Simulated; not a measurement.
**What settings do to one calculation: Mg started on a Y site next to a N vacancy in rocksalt YN, 15 atoms, charge +2**

unnamed code (PAW, plane waves), atoms fixed. The base input:

```yaml
crystal:
  lattice:
    - [9.712896, 0.000000, 0.000000]
    - [0.000000, 4.856448, 0.000000]
    - [0.000000, 0.000000, 4.856448]
  atoms:
    - { symbol: N, position: [0.246343, 0.002272, 0.015042] }
    - { symbol: N, position: [0.748391, 0.965016, 0.992108] }
    - { symbol: N, position: [0.982652, 0.521283, 0.976204] }
    - { symbol: N, position: [0.003053, 0.997503, 0.520576] }
    - { symbol: N, position: [0.489507, 0.982862, 0.496281] }
    - { symbol: N, position: [0.267843, 0.478847, 0.509459] }
    - { symbol: N, position: [0.754987, 0.507804, 0.475035] }
    - { symbol: Y, position: [0.007047, 0.025991, 0.008837] }
    - { symbol: Y, position: [0.511277, 0.989084, 0.021461] }
    - { symbol: Y, position: [0.259607, 0.471033, 0.009044] }
    - { symbol: Y, position: [0.737911, 0.456169, 0.977750] }
    - { symbol: Y, position: [0.244290, 0.966966, 0.497085] }
    - { symbol: Y, position: [0.738316, 0.004416, 0.475590] }
    - { symbol: Y, position: [0.994935, 0.488032, 0.487737] }
    - { symbol: Mg, position: [0.495143, 0.485703, 0.529459] }
kpoints:
  mp_grid: { grid: [2, 2, 2], shift: [0.5, 0.5, 0.5] }
hamiltonian:
  xc: pbesol
total_charge: 2
scf:
  occupations: { method: fermi_dirac, width: 0.01 }
output:
  forces: true
  eigenvalues: true
  populations: true
  charged_corrections: { epsilon: 20 }
  write_density: true
  write_potential: true
  elf: true
  volumetric_format: npy
```

Command:

```sh
dft run in.yaml --threads 8 --pin off --max-ram 13300MiB --runs-dir r --events-out ev --progress --plain
```

It converged in 11 iterations and 2 s of wall time on 8 threads of a Platinum 8375C processor, on a host shared with other runs; peak host memory 0.72 GiB; largest force component 3.26 eV/Å. The cutoff was the default, 420 eV. The base isn't a converged reference: it has few k points, and its atoms are unrelaxed. Each run below changes the keys shown and caps the iterations.

```tsv
run	changed	ending	iterations	free energy less the base (meV per atom)	rms change of forces (eV/Å)	change of pressure (GPa)	wall time (s, shared host)
1	accuracy low, ecutwfc 800 eV, width 0.03 eV, max_iter 100	converged	10	-2.8	0.014	–	2.8 CPU
2	dispersion d3bj, max_iter 80, k points a 2×2×1 mesh centred on Γ	converged	12	other zero	1.828	–	1.1 CPU
3	width 0.03 eV, accuracy low (cutoff and grids as in the base), max_iter 80, total_charge 8	converged	14	other zero	0.708	–	1.8 CPU
4	dr2_threshold 0.001, max_iter 90	converged	8	0.0	0.001	–	1.6 CPU
5	max_iter 6, xc lda, total_charge 0	not converged	–	–	–	–	–
6	mixing algorithm anderson, max_iter 50	converged	13	0.0	0.000	–	1.6 CPU
7	width 0.001 eV, dispersion d4, mixing algorithm linear, max_iter 90	refused	–	–	–	–	–
8	max_iter 4	not converged	–	–	–	–	–
```

«Other zero»: another functional, charge or dispersion term moves the zero of energy, so the difference says nothing of accuracy.

Task: Which changes leave the result alone, and which of the same physical model moves the forces most?

Result: The forces move by under 0.002 eV/Å in runs 4, 6. Run 1 (accuracy low, ecutwfc 800 eV, width 0.03 eV, max_iter 100) moves them most among the runs with the same functional, charge and dispersion term, by 0.014 eV/Å.

Task: Why did some runs give no result?

Result: - run 5: did not converge after 6 iterations: dr2 = 3.21e-7 (threshold 1.00e-7), under the density mixer `msr1`, which `scf.mixing.algorithm: auto` chose by the deck's other keys (type `scf.mixing.algorithm: msr1` to keep it);
- run 7: YAML parse error: error: line 31 column 24: unknown variant `linear`, expected one of auto, anderson, broyden, msr1
- run 8: did not converge after 4 iterations: dr2 = 1.63e-1 (threshold 1.00e-7), under the density mixer `msr1`, which `scf.mixing.algorithm: auto` chose by the deck's other keys (type `scf.mixing.algorithm: msr1` to keep it);

Hardware for the timed runs behind this: 8 threads of Intel Xeon Platinum 8375C. The machines were shared, and the program was a development build.
